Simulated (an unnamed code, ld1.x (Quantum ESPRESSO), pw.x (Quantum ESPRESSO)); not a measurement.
## What a changed setting does to a pw.x run (sc Sn)

Potential: ultrasoft, ld1.x (Quantum ESPRESSO) 7.5, PBE; core [Kr], reference 4d10 5s2 5p2; waves: 5s (bound): rcut 1.50, rcutus 1.90 bohr; 5s channel at -0.3 Ry: rcut 1.50, rcutus 1.90 bohr; 5p (bound): rcut 2.25, rcutus 2.65 bohr; 5p channel at 1.7 Ry: rcut 2.25, rcutus 2.65 bohr; 4d (bound): rcut 1.55, rcutus 1.65 bohr; 4d channel at -0.45 Ry: rcut 1.55, rcutus 1.65 bohr; local part: all-electron potential smoothed inside 2.15 bohr (lloc = -2); core correction: a·sin(br)/r model core, default radius (core density twice the valence density); augmentation: PSQ, radius 1.55 bohr.

The reference run (k-mesh 11³, cutoffs 110/880 Ry, Fermi–Dirac 0.01 Ry, mixing_beta 0.4, conv_thr 1e-9, no spin) gives -0.09 GPa at 29.850 Å³/atom, where all-electron LAPW gives -0.40 GPa. This run, with its own iteration cap, changes ecutwfc to 8, a wrong or extreme entry chosen on purpose.

```
&control
  calculation='scf', prefix='x', pseudo_dir='./', outdir='./tmp', tstress=.true., disk_io='none'
/
&system
  ibrav=0, nat=1, ntyp=1, ecutwfc=8, ecutrho=880, nbnd=15,
  occupations='smearing', smearing='fd', degauss=0.01
/
&electrons
  conv_thr=1e-09, mixing_beta=0.4, electron_maxstep=70
/
ATOMIC_SPECIES
Sn 1.0 Sn.UPF
CELL_PARAMETERS angstrom
  3.10204513 0.00000000 0.00000000
  0.00000000 3.10204513 0.00000000
  0.00000000 0.00000000 3.10204513
ATOMIC_POSITIONS crystal
Sn 0.0000 0.0000 0.0000
K_POINTS automatic
11 11 11 0 0 0
```

```bash
pw.x < Sn.scf.in > Sn.scf.out
```

**Question.** How does the run end?

**Answer.** It converges in 16 iterations; the free energy moves by +334.37 eV/atom and the pressure by -1932.25 GPa. The result is not a property of the crystal.

```
Message from routine setup:
     using ibrav=0 with symmetry is DISCOURAGED, use correct ibrav instead
     lattice parameter (alat)  =       5.8620  a.u.
     unit-cell volume          =     201.4378 (a.u.)^3
     number of electrons       =        14.00
     number of Kohn-Sham states=           15
     kinetic-energy cutoff     =       8.0000  Ry
     charge density cutoff     =     880.0000  Ry
     scf convergence threshold =      1.0E-09
     Exchange-correlation= PBE
     number of k points=    56  Fermi-Dirac smearing, width (Ry)=  0.0100
     iteration #  1     ecut=     8.00 Ry     beta= 0.40
     total energy              =    -141.78406934 Ry
     estimated scf accuracy    <      18.03030048 Ry
     iteration #  2     ecut=     8.00 Ry     beta= 0.40
     total energy              =    -141.56151336 Ry
     estimated scf accuracy    <       2.97322357 Ry
     iteration #  3     ecut=     8.00 Ry     beta= 0.40
     total energy              =    -141.69906251 Ry
     estimated scf accuracy    <       0.28213169 Ry
     iteration #  4     ecut=     8.00 Ry     beta= 0.40
     total energy              =    -141.70373376 Ry
     estimated scf accuracy    <       0.01803930 Ry
     iteration #  5     ecut=     8.00 Ry     beta= 0.40
     total energy              =    -141.70680486 Ry
     estimated scf accuracy    <       0.00012033 Ry
     iteration #  6     ecut=     8.00 Ry     beta= 0.40
     total energy              =    -141.70702582 Ry
     estimated scf accuracy    <       0.00005849 Ry
     [... 4 iterations left out ...]
     iteration # 11     ecut=     8.00 Ry     beta= 0.40
     total energy              =    -141.70714568 Ry
     estimated scf accuracy    <          8.7E-09 Ry
     iteration # 12     ecut=     8.00 Ry     beta= 0.40
     total energy              =    -141.70714615 Ry
     estimated scf accuracy    <          7.6E-09 Ry
     iteration # 13     ecut=     8.00 Ry     beta= 0.40
     total energy              =    -141.70714631 Ry
     estimated scf accuracy    <          1.9E-09 Ry
     iteration # 14     ecut=     8.00 Ry     beta= 0.40
     total energy              =    -141.70714637 Ry
     estimated scf accuracy    <          3.1E-09 Ry
     iteration # 15     ecut=     8.00 Ry     beta= 0.40
     total energy              =    -141.70714641 Ry
     estimated scf accuracy    <          4.1E-09 Ry
     iteration # 16     ecut=     8.00 Ry     beta= 0.40
     the Fermi energy is     3.6230 ev
!    total energy              =    -141.70714642 Ry
     estimated scf accuracy    <          6.1E-10 Ry
     smearing contrib. (-TS)   =      -0.00572454 Ry
     The total energy is F=E-TS. E is the sum of the following terms:
     one-electron contribution =     -25.71626548 Ry
     hartree contribution      =      20.61363142 Ry
     xc contribution           =     -41.73205044 Ry
     ewald contribution        =     -94.86673737 Ry
     convergence has been achieved in  16 iterations
          total   stress  (Ry/bohr**3)                   (kbar)     P=   -19323.44
     Message from routine punch:
     Nothing written, as per user request (disk_io='none')
```

The run took about 16 s on one core of a shared host (Neoverse-V1, 32 threads, 247 GiB, load 10).
